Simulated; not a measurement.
An input:

```yaml
crystal:
  lattice:
    - [-3.0488202417, 3.4689950283, 1.3790835479]
    - [3.4689950283, -3.0488202417, 1.3790835479]
    - [1.9942950017, 1.9942950017, -0.6095326566]
  atoms:
    - { symbol: Au, position: [0.0074437139, 0.9925562861, 0.0] }
    - { symbol: Au, position: [0.7425562861, 0.2574437139, 0.5] }
hamiltonian:
  xc: pbe
  pseudopotentials:
    kind: paw_fr
    paw:
      Au: "pseudopotentials/Au.paw"
basis:
  ecutwfc: 420
  fft_grid_basis: typed
kpoints:
  mp_grid: { grid: [12, 12, 11], shift: [0, 0, 0] }
magnetization:
  noncollinear: true
  spin_orbit: true
scf:
  occupations: { method: fermi_dirac, width: 0.1 }
output:
  write_density: true
  write_potential: true
  elf: true
  volumetric_format: npy
```

Output

```
Engine: dft, x86_64-unknown-linux-gnu
Pseudopotentials: kind: paw_fr
Pseudopotential: Au, paw_fr, valence charge 19, recommended cutoff 420 eV (normal) 
Functional definition: PBE
  parameter kappa = 0.804
  parameter beta = 0.06672455060314922
  exchange = pbe_x(kappa = kappa, mu = beta*pi^2/3)
  correlation = pbe_c(beta = beta)
non-collinear run that drives no moment, with spin-orbit: no starting moment large enough to seed its density (crystal.atoms[].spin), no starting occupations that ask for one, no magnetisation constraint and no magnetic field, so the semilocal B_xc is pinned to zero
Crystal: 2 atoms, lattice volume = 37.521 Å³
Basis set: ecut = 420 eV, 747 PW (Γ)
Bands: 46, of which v1, the nominal top of the filled ones, is band 38 counted from 1 (37 counted from 0)
Symmetry: 4 space group operations + 4 with time reversal
Magnetic group: BNS 15.86 (UNI 93), of the structure as read, at distance tolerance 3.3e-5 Å
k-points: 433 of 1584
Projection manifold: j_resolved (fully-relativistic pseudo-atomic orbitals)
Non-local potential: Au, projectors of the file, l = 0: 3, l = 1: 4, l = 2: 4, l = 3: 2
PAW form: soft (Blöchl's): semilocal exchange-correlation on the pseudo side does not see the compensation charge
PAW one-centre angular grid: Au, 590 points (default); XC on 64 Gauss nodes
Initial density: superposition of atomic densities (chi_scale 0.1, normalization cell)
Initial wavefunctions: pseudopotential atomic-orbital guess
Functional: x = pbe(κ = 0.804, μ = 0.2195149727645171), c = pbe(β = 0.06672455060314922)
SCF iter   1: F=—  HF=-26374.076727 eV  |F-HF|=—  |Δ(HF+E_count)|=         —  Δρ=6.66e-2  dr2=1.87e0  dr2_m=0.00e0 (ungated)  ethr=3.10e-3  |M|=0.00e0 ∫|m|=0.00e0 μB  |m|>n=0.0e0 m-floor=0.0e0 τ_xc=0.0e0  β_m=0.30  ⟨swp⟩=7.5  Hψ=45010  notcnv=0  defer=170
spin=Noncollinear: Kerker preconditioning applied to the charge; magnetization (m_x, m_y, m_z) channels mix plain (no charge-response kernel on spin).
SCF iter   2: F=—  HF=-26373.756103 eV  |F-HF|=—  |Δ(HF+E_count)|=   3.21e-1  Δρ=4.51e-2  dr2=8.68e-1  dr2_m=0.00e0 (ungated)  ethr=3.10e-3  |M|=0.00e0 ∫|m|=0.00e0 μB  |m|>n=0.0e0 m-floor=0.0e0 τ_xc=0.0e0  β_m=0.59  ⟨swp⟩=2.0  Hψ=12849  notcnv=0  defer=890
SCF iter   3: F=—  HF=-26373.508605 eV  |F-HF|=—  |Δ(HF+E_count)|=   2.47e-1  Δρ=9.25e-3  dr2=1.56e-2  dr2_m=0.00e0 (ungated)  ethr=2.28e-3  |M|=0.00e0 ∫|m|=0.00e0 μB  |m|>n=0.0e0 m-floor=0.0e0 τ_xc=0.0e0  β_m=0.80  ⟨swp⟩=2.0  Hψ=15428  notcnv=0  defer=890
SCF iter   4: F=—  HF=-26373.515599 eV  |F-HF|=—  |Δ(HF+E_count)|=   6.99e-3  Δρ=3.35e-3  dr2=5.69e-3  dr2_m=0.00e0 (ungated)  ethr=4.10e-5  |M|=0.00e0 ∫|m|=0.00e0 μB  |m|>n=0.0e0 m-floor=0.0e0 τ_xc=0.0e0  β_m=0.90  ⟨swp⟩=2.0  Hψ=19970  notcnv=0  defer=896
SCF iter   5: F=—  HF=-26373.514447 eV  |F-HF|=—  |Δ(HF+E_count)|=   1.15e-3  Δρ=5.85e-4  dr2=1.42e-4  dr2_m=0.00e0 (ungated)  ethr=1.50e-5  |M|=0.00e0 ∫|m|=0.00e0 μB  |m|>n=0.0e0 m-floor=0.0e0 τ_xc=0.0e0  β_m=0.95  ⟨swp⟩=2.1  Hψ=14026  notcnv=0  defer=896
SCF iter   6: F=—  HF=-26373.514503 eV  |F-HF|=—  |Δ(HF+E_count)|=   5.60e-5  Δρ=1.59e-4  dr2=1.42e-5  dr2_m=0.00e0 (ungated)  ethr=3.73e-7  |M|=0.00e0 ∫|m|=0.00e0 μB  |m|>n=0.0e0 m-floor=0.0e0 τ_xc=0.0e0  β_m=0.97  ⟨swp⟩=2.4  Hψ=14905  notcnv=0  defer=896
SCF iter   7: F=—  HF=-26373.514504 eV  |F-HF|=—  |Δ(HF+E_count)|=   8.85e-7  Δρ=4.91e-5  dr2=1.11e-6  dr2_m=0.00e0 (ungated)  ethr=3.74e-8  |M|=0.00e0 ∫|m|=0.00e0 μB  |m|>n=0.0e0 m-floor=0.0e0 τ_xc=0.0e0  β_m=0.99  ⟨swp⟩=2.0  Hψ=14237  notcnv=0  defer=896
SCF iter   8: F=-26373.514504 eV  HF=-26373.514504 eV  |F-HF|=1.29e-8  |Δ(HF+E_count)|=   1.90e-7  Δρ=7.82e-6  dr2=3.50e-8  dr2_m=0.00e0 (ungated)  ethr=2.63e-10  |M|=0.00e0 ∫|m|=0.00e0 μB  |m|>n=0.0e0 m-floor=0.0e0 τ_xc=0.0e0  ⟨swp⟩=6.6  Hψ=32181  notcnv=0
SCF 1 converged in 8 iterations: F = -26373.514504 eV  dr2 = 3.50e-8
SCF converged after 8 iterations
Magnetization: |M| = 0.0000 μB,  M = (+0.0000, +0.0000, +0.0000) μB
Absolute magnetization: 0.0000 μB (∫|m|)
  site 0: m = (+0.0000, +0.0000, +0.0000) μB, |m| = 0.0000 μB  (R = 1.16 Å)
  site 1: m = (+0.0000, +0.0000, +0.0000) μB, |m| = 0.0000 μB  (R = 1.16 Å)
Free energy (F): -26373.514504 eV
Harris-Foulkes:  -26373.514504 eV  (|F-HF|=1.29e-8)
Internal energy: -26373.495173 eV  (E = F + TS)
E sigma→0 (E₀):  -26373.504839 eV
Entropy (-TS):   -0.019331 eV (-9.666 meV/atom)
Fermi energy:    18.086314 eV
--- Per-component energies (eV) ---
  E_band       = -511.769488
  E_kinetic    = 1207.895914
  E_local      = -3758.810573  (includes V_loc(G=0)·N_el)
  E_nonlocal   = 121.382230
  E_hartree    = 1589.466739
  E_xc         = -455.888848
  E_vxc        = -550.237552  (∫ρ·V_xc dr)
  E_paw        = -19469.169978  (= ΣΔE_a)
  E_vpaw       = -710.942272  (= ΣTr[D̂ρ^β])
  E_aug_tail   = 0.002686  (compensation charges beyond the density's cutoff)
  E_ewald      = -5608.373344
  E_smearing   = -0.019331  (= −TS)
  E_closure    = 0.000000  (closes the sum)
  Σ components = -26373.514504   (vs F -26373.514504, Δ=0.00e0)
--- Band table (eV; the first three rows and the last of 433) ---
  k-point 0: bands = ["-86.9283", "-86.9283", "-86.9177", "-86.9177", "-50.6737", "-50.6737", "-50.6342", "-50.6342", "-34.2277", "-34.2277", "-34.0862", "-34.0862", "-34.0453", "-34.0453", "-34.0362", "-34.0362", "9.1796", "9.1796", "11.5222", "11.5222", "12.0528", "12.0528", "12.5119", "12.5119", "13.1975", "13.1975", "14.6560", "14.6560", "15.1172", "15.1172", "15.3336", "15.3336", "15.9591", "15.9591", "16.0809", "16.0809", "16.9241", "16.9241", "18.1509", "18.1509", "21.6914", "21.6914", "28.8116", "28.8116", "32.9274", "32.9274"]
  k-point 1: bands = ["-86.9278", "-86.9278", "-86.9176", "-86.9176", "-50.6740", "-50.6740", "-50.6362", "-50.6362", "-34.2265", "-34.2265", "-34.0896", "-34.0896", "-34.0553", "-34.0553", "-34.0379", "-34.0379", "9.3698", "9.3698", "11.6891", "11.6891", "12.0804", "12.0804", "12.5517", "12.5517", "13.1833", "13.1833", "14.6963", "14.6963", "15.0233", "15.0233", "15.2690", "15.2690", "15.7621", "15.7621", "16.0957", "16.0957", "16.4918", "16.4918", "18.9899", "18.9899", "21.6366", "21.6366", "27.8467", "27.8467", "33.0625", "33.0625"]
  k-point 2: bands = ["-86.9263", "-86.9263", "-86.9173", "-86.9173", "-50.6749", "-50.6749", "-50.6417", "-50.6417", "-34.2240", "-34.2240", "-34.0971", "-34.0971", "-34.0832", "-34.0832", "-34.0427", "-34.0427", "9.9109", "9.9109", "12.0221", "12.0221", "12.2613", "12.2613", "12.6451", "12.6451", "13.1406", "13.1406", "14.6417", "14.6417", "14.8546", "14.8546", "15.1364", "15.1364", "15.3318", "15.3318", "16.1252", "16.1252", "16.2654", "16.2654", "20.4147", "20.4147", "21.4898", "21.4898", "25.9173", "25.9173", "32.0105", "32.0105"]
  k-point 432: bands = ["-86.9190", "-86.9190", "-86.9190", "-86.9190", "-50.6687", "-50.6687", "-50.6684", "-50.6684", "-34.2215", "-34.2215", "-34.2198", "-34.2198", "-34.0641", "-34.0641", "-34.0604", "-34.0604", "11.4102", "11.4102", "11.4640", "11.4640", "12.5708", "12.5708", "12.7284", "12.7284", "14.7382", "14.7382", "14.7910", "14.7910", "15.4071", "15.4071", "15.6074", "15.6074", "16.4069", "16.4069", "16.5435", "16.5435", "17.1863", "17.1863", "17.5013", "17.5013", "21.0549", "21.0549", "21.3036", "21.3036", "31.0761", "31.0761"]
```

Launched by

```sh
dft run input.yaml --threads 1 --pin off --max-ram 3584MiB --backend cpu --events-out ev --progress --plain --runs-dir out
```

On 1 thread of Intel(R) Xeon(R) Platinum 8259CL CPU @ 2.50GHz (Skylake/Cascade Lake) (shared host) this took about 200 s of wall time and 200 s of CPU time.
